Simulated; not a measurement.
Bands of InP

```
CELL_PARAMETERS angstrom
4.20694 0.00000 0.00000
-2.10347 3.64332 0.00000
0.00000 0.00000 6.90318
ATOMIC_POSITIONS crystal
In 0.33333 0.66667 0.00063
In 0.66667 0.33333 0.50063
P 0.33333 0.66667 0.37537
P 0.66667 0.33333 0.87537
```

Atoms are numbered in the order listed.

The structure comes from a relaxation in the same program, started in the wurtzite type, and has space group P6_3mc. Whether it is a known phase or the ground state wasn't checked.

Spin–orbit coupling is left out, though it moves levels of the heavy atoms by tenths of an eV or more.

These are results of an electronic-structure code, DFT, PBE, all-electron LAPW, scalar-relativistic, not measurements.

Numerical set-up: a Γ-centred 11×11×6 k mesh, Fermi–Dirac smearing of 0.05 eV, basis error target 0.5 meV/atom, no spin polarisation.

Points in fractions of the reciprocal vectors of this cell: Γ (0, 0, 0), M (0.5, 0, 0), K (0.333, 0.333, 0), A (0, 0, 0.5), L (0.5, 0, 0.5), H (0.333, 0.333, 0.5). The path joins them by straight lines in the order Γ–M–K–Γ–A–L–H–A–L; legs that retrace an earlier one aren't tabulated. Energies are in eV from the top of the valence band.

Problem. List the levels at L between -5 and 4.5 eV.

Solution. -1.70 (×2), -1.65 (×2), 1.75 (×2), 3.32 (×2).

Problem. List the levels at K between -5 and 4.5 eV.

Solution. -3.65, -2.39 (×2), -2.17, 2.70, 4.11 (×2).

Problem. List the levels at H between -5 and 4.5 eV.

Solution. -3.04 (×2), -1.36 (×2), 2.48 (×2).

Problem. What is the band gap?

Solution. 0.50 eV, direct at Γ.

Time and hardware: the run behind this (4 atoms in its input) needed 2.4 min (wall time) on one thread (processor not recorded). The program was a development build.
